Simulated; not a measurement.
A relaxation of cell and atoms of an ordered 8-atom cell of InGa₃N₄ on the zincblende lattice (R3m) with a PAW code, at the level PBE. The start is a rough guess from atomic radii.

```yaml
crystal:
  lattice:
    - [1.5257259235, 0.8808782727, 9.966]
    - [-1.5257259235, 0.8808782727, 9.966]
    - [0.0, -1.7617565453, 9.966]
  atoms:
    - { symbol: Ga, position: [1.0, 0.0, 0.0] }
    - { symbol: Ga, position: [0.25, 0.25, 0.25] }
    - { symbol: Ga, position: [0.5, 0.5, 0.5] }
    - { symbol: In, position: [0.75, 0.75, 0.75] }
    - { symbol: "N", position: [0.3125, 0.3125, 0.3125] }
    - { symbol: "N", position: [0.5625, 0.5625, 0.5625] }
    - { symbol: "N", position: [0.8125, 0.8125, 0.8125] }
    - { symbol: "N", position: [0.0625, 0.0625, 0.0625] }
kpoints:
  mp_grid: { grid: [8, 8, 8] }
hamiltonian:
  xc: pbe
scf:
  occupations: { method: fermi_dirac, width: 0.02 }
relax:
  f_tol: 0.005
  cell: {}
output:
  write_density: true
  write_potential: true
  elf: true
  volumetric_format: npy
```

The trajectory has 11 recorded frames, each with fractional positions and then forces in eV/Å along x, y and z. Some frames, the last among them, repeat a geometry solved again on a basis re-selected at its cell; pressure is positive in compression.

Step 1: energy 0.0 meV/atom from step 1, largest force component 5.262 eV/Å, pressure +69.80 GPa; a = 10.121 Å, b = 10.121 Å, c = 10.121 Å, α = 17.34°, β = 17.34°, γ = 17.34°
```
Ga 0.0000 0.0000 0.0000     0.000   0.000  -0.094
Ga 0.2500 0.2500 0.2500     0.000   0.000   0.009
Ga 0.5000 0.5000 0.5000     0.000   0.000   0.816
In 0.7500 0.7500 0.7500     0.000   0.000  -0.605
N  0.3125 0.3125 0.3125     0.000   0.000  -0.046
N  0.5625 0.5625 0.5625     0.000   0.000   0.012
N  0.8125 0.8125 0.8125     0.000   0.000   5.169
N  0.0625 0.0625 0.0625     0.000   0.000  -5.262
```

Step 2: energy -492.4 meV/atom from step 1, largest force component 1.270 eV/Å, pressure +18.95 GPa; a = 10.605 Å, b = 10.605 Å, c = 10.605 Å, α = 17.36°, β = 17.36°, γ = 17.36°
```
Ga 0.9968 0.9968 0.9968     0.000   0.000   0.351
Ga 0.2499 0.2499 0.2499     0.000   0.000   0.155
Ga 0.5030 0.5030 0.5030     0.000   0.000   0.003
In 0.7504 0.7504 0.7504     0.000   0.000   0.313
N  0.3112 0.3112 0.3112     0.000   0.000  -0.170
N  0.5642 0.5642 0.5642     0.000   0.000  -0.104
N  0.8168 0.8168 0.8168     0.000   0.000   0.721
N  0.0578 0.0578 0.0578     0.000   0.000  -1.270
```

Step 3: energy -547.5 meV/atom from step 1, largest force component 0.304 eV/Å, pressure +4.80 GPa; a = 10.925 Å, b = 10.925 Å, c = 10.925 Å, α = 17.11°, β = 17.11°, γ = 17.11°
```
Ga 0.9968 0.9968 0.9968     0.000   0.000   0.174
Ga 0.2501 0.2501 0.2501     0.000   0.000   0.127
Ga 0.5034 0.5034 0.5034     0.000   0.000   0.139
In 0.7511 0.7511 0.7511     0.000   0.000  -0.285
N  0.3107 0.3107 0.3107     0.000   0.000  -0.153
N  0.5639 0.5639 0.5639     0.000   0.000  -0.076
N  0.8173 0.8173 0.8173     0.000   0.000   0.304
N  0.0566 0.0566 0.0566     0.000   0.000  -0.231
```

Q: How does the relaxation go on, and where does it end?

A:
Step 4: energy -552.3 meV/atom from step 1, largest force component 0.175 eV/Å, pressure +0.57 GPa; a = 10.957 Å, b = 10.957 Å, c = 10.957 Å, α = 17.23°, β = 17.23°, γ = 17.23°
```
Ga 0.9967 0.9967 0.9967     0.000   0.000   0.044
Ga 0.2502 0.2502 0.2502     0.000   0.000   0.071
Ga 0.5036 0.5036 0.5036     0.000   0.000   0.064
In 0.7507 0.7507 0.7507     0.000   0.000  -0.175
N  0.3107 0.3107 0.3107     0.000   0.000  -0.082
N  0.5641 0.5641 0.5641     0.000   0.000  -0.052
N  0.8176 0.8176 0.8176     0.000   0.000   0.114
N  0.0563 0.0563 0.0563     0.000   0.000   0.017
```

Step 5: energy -552.4 meV/atom from step 1, largest force component 0.047 eV/Å, pressure -0.03 GPa; a = 10.978 Å, b = 10.978 Å, c = 10.978 Å, α = 17.21°, β = 17.21°, γ = 17.21°
```
Ga 0.9967 0.9967 0.9967     0.000   0.000  -0.003
Ga 0.2503 0.2503 0.2503     0.000   0.000   0.020
Ga 0.5037 0.5037 0.5037     0.000   0.000  -0.001
In 0.7505 0.7505 0.7505     0.000   0.000  -0.040
N  0.3107 0.3107 0.3107     0.000   0.000  -0.023
N  0.5641 0.5641 0.5641     0.000   0.000  -0.014
N  0.8177 0.8177 0.8177     0.000   0.000   0.047
N  0.0563 0.0563 0.0563     0.000   0.000   0.014
```

Step 6: energy -552.4 meV/atom from step 1, largest force component 0.009 eV/Å, pressure +0.01 GPa; a = 10.973 Å, b = 10.973 Å, c = 10.973 Å, α = 17.22°, β = 17.22°, γ = 17.22°
```
Ga 0.9967 0.9967 0.9967     0.000   0.000  -0.005
Ga 0.2503 0.2503 0.2503     0.000   0.000  -0.009
Ga 0.5037 0.5037 0.5037     0.000   0.000   0.003
In 0.7505 0.7505 0.7505     0.000   0.000   0.003
N  0.3106 0.3106 0.3106     0.000   0.000   0.007
N  0.5641 0.5641 0.5641     0.000   0.000   0.006
N  0.8178 0.8178 0.8178     0.000   0.000  -0.005
N  0.0563 0.0563 0.0563     0.000   0.000  -0.002
```

Step 7: energy -552.4 meV/atom from step 1, largest force component 0.001 eV/Å, pressure 0.00 GPa; a = 10.974 Å, b = 10.974 Å, c = 10.974 Å, α = 17.22°, β = 17.22°, γ = 17.22°
```
Ga 0.9967 0.9967 0.9967     0.000   0.000   0.000
Ga 0.2503 0.2503 0.2503     0.000   0.000  -0.001
Ga 0.5037 0.5037 0.5037     0.000   0.000  -0.001
In 0.7505 0.7505 0.7505     0.000   0.000  -0.001
N  0.3106 0.3106 0.3106     0.000   0.000   0.001
N  0.5641 0.5641 0.5641     0.000   0.000   0.001
N  0.8178 0.8178 0.8178     0.000   0.000   0.001
N  0.0563 0.0563 0.0563     0.000   0.000   0.001
```

Step 8: energy -575.2 meV/atom from step 1, largest force component 0.015 eV/Å, pressure +2.14 GPa; a = 10.974 Å, b = 10.974 Å, c = 10.974 Å, α = 17.22°, β = 17.22°, γ = 17.22°
```
Ga 0.9967 0.9967 0.9967     0.000   0.000   0.001
Ga 0.2503 0.2503 0.2503     0.000   0.000  -0.002
Ga 0.5037 0.5037 0.5037     0.000   0.000  -0.003
In 0.7505 0.7505 0.7505     0.000   0.000   0.003
N  0.3106 0.3106 0.3106     0.000   0.000   0.003
N  0.5641 0.5641 0.5641     0.000   0.000   0.002
N  0.8178 0.8178 0.8178     0.000   0.000  -0.015
N  0.0563 0.0563 0.0563     0.000   0.000   0.011
```

Step 9: energy -575.9 meV/atom from step 1, largest force component 0.017 eV/Å, pressure +0.19 GPa; a = 11.021 Å, b = 11.021 Å, c = 11.021 Å, α = 17.21°, β = 17.21°, γ = 17.21°
```
Ga 0.9968 0.9968 0.9968     0.000   0.000   0.005
Ga 0.2503 0.2503 0.2503     0.000   0.000  -0.005
Ga 0.5037 0.5037 0.5037     0.000   0.000  -0.017
In 0.7504 0.7504 0.7504     0.000   0.000   0.004
N  0.3106 0.3106 0.3106     0.000   0.000   0.003
N  0.5641 0.5641 0.5641     0.000   0.000   0.015
N  0.8177 0.8177 0.8177     0.000   0.000   0.002
N  0.0563 0.0563 0.0563     0.000   0.000  -0.006
```

Step 10: energy -575.9 meV/atom from step 1, largest force component 0.004 eV/Å, pressure -0.03 GPa; a = 11.020 Å, b = 11.020 Å, c = 11.020 Å, α = 17.23°, β = 17.23°, γ = 17.23°
```
Ga 0.9968 0.9968 0.9968     0.000   0.000   0.001
Ga 0.2503 0.2503 0.2503     0.000   0.000   0.000
Ga 0.5037 0.5037 0.5037     0.000   0.000   0.001
In 0.7504 0.7504 0.7504     0.000   0.000   0.000
N  0.3107 0.3107 0.3107     0.000   0.000  -0.004
N  0.5641 0.5641 0.5641     0.000   0.000   0.000
N  0.8177 0.8177 0.8177     0.000   0.000   0.000
N  0.0563 0.0563 0.0563     0.000   0.000   0.002
```

Step 11: energy -576.4 meV/atom from step 1, largest force component 0.004 eV/Å, pressure -0.03 GPa; a = 11.020 Å, b = 11.020 Å, c = 11.020 Å, α = 17.23°, β = 17.23°, γ = 17.23°
```
Ga 0.9968 0.9968 0.9968     0.000   0.000   0.001
Ga 0.2503 0.2503 0.2503     0.000   0.000   0.000
Ga 0.5037 0.5037 0.5037     0.000   0.000   0.001
In 0.7504 0.7504 0.7504     0.000   0.000   0.000
N  0.3107 0.3107 0.3107     0.000   0.000  -0.004
N  0.5641 0.5641 0.5641     0.000   0.000   0.000
N  0.8177 0.8177 0.8177     0.000   0.000   0.000
N  0.0563 0.0563 0.0563     0.000   0.000   0.002
```

In 9 steps the volume changed by +27.5 %; between the first SCF and the last, each on a basis chosen for its cell, the energy fell by 576 meV an atom. At the end: space group R3m (No. 160), trigonal; a = 3.301 Å, c = 32.562 Å in the conventional setting, 12.80 Å³ an atom. Ga has 4 N at 1.94–2.01 Å; Ga has 4 N at 1.97–2.01 Å; In has 4 N at 2.10–2.19 Å; N has 4 Ga at 1.97–2.01 Å; N has 3 Ga at 2.01 Å and 1 In at 2.19 Å; N has 1 Ga at 1.94 Å and 3 In at 2.10 Å.

Run as `dft run input.yaml --threads 4 --pin off --max-ram 6451MiB --backend cpu --events-out ev --progress --plain --runs-dir out`.

Q: It ran on 4 threads of Arm Neoverse V1 (shared host). About how long did it take, and what peak of host memory did it reach?

A: About 88 s, with a peak of 0.56 GiB.

(Calculated; spin-unpolarised; the phase may be known or hypothetical.)
